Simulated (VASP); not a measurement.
NaF: work function with PBE

NaF, a slab with vacuum:

```
CELL_PARAMETERS angstrom
3.31906 0.00000 0.00000
0.00000 3.31906 0.00000
0.00000 0.00000 21.04079
ATOMIC_POSITIONS crystal
Na 0.00000 0.00000 0.33323
Na 0.50000 0.50000 0.44400
Na 0.00000 0.00000 0.55600
Na 0.50000 0.50000 0.66677
F 0.50000 0.50000 0.33202
F 0.00000 0.00000 0.44425
F 0.50000 0.50000 0.55575
F 0.00000 0.00000 0.66798
```

The cell was built by a generator and needn't be a form met in nature.

```
Program                : VASP 6.6.1
Task                   : work function
Functional             : PBE
Potentials or basis    : VASP PAW PBE potentials, release 64 (Na_pv, F)
Cutoff                 : 520 eV
k mesh                 : 8 × 8 × 1
Occupations            : gaussian, width 0.03 eV
Spin                   : no spin polarisation
Dipole correction      : yes
Further INCAR settings : ALGO = Normal; EDIFF = 1e-06
```

```yaml
Largest_force: 0.005 eV/Å
Band_gap_on_the_k_mesh: 5.62 eV, direct
Ionisation_potential_of_the_upper_face: 6.79 eV
```

Forces on the atoms (eV/Å):
```
Na   0.000  0.000 -0.005
Na   0.000  0.000 -0.002
Na   0.000  0.000  0.002
Na   0.000  0.000  0.005
F    0.000  0.000 -0.004
F    0.000  0.000 -0.003
F    0.000  0.000  0.003
F    0.000  0.000  0.004
```

Levels at points of the mesh, in eV from the valence-band top:
| k point | band 26 | band 27 | band 28 | band 29 | band 30 | band 31 |
| --- | --- | --- | --- | --- | --- | --- |
| (0.00, 0.00, 0.00) | -0.03 | 0.00 | 0.00 | 5.62 | 5.81 | 6.74 |
| (0.50, 0.00, 0.00) | -0.20 | -0.09 | -0.09 | 9.05 | 9.05 | 9.34 |
| (0.50, 0.50, 0.00) | -0.47 | -0.15 | -0.15 | 11.71 | 11.71 | 12.35 |

It took 2.7 min on 2 MPI ranks on AMD EPYC 7R43 64-Core Processor (Zen 3), with other jobs on the host, peak memory 0.32 GiB a rank.

Expect the measured gap to be larger: semilocal functionals such as PBE lack the derivative discontinuity.
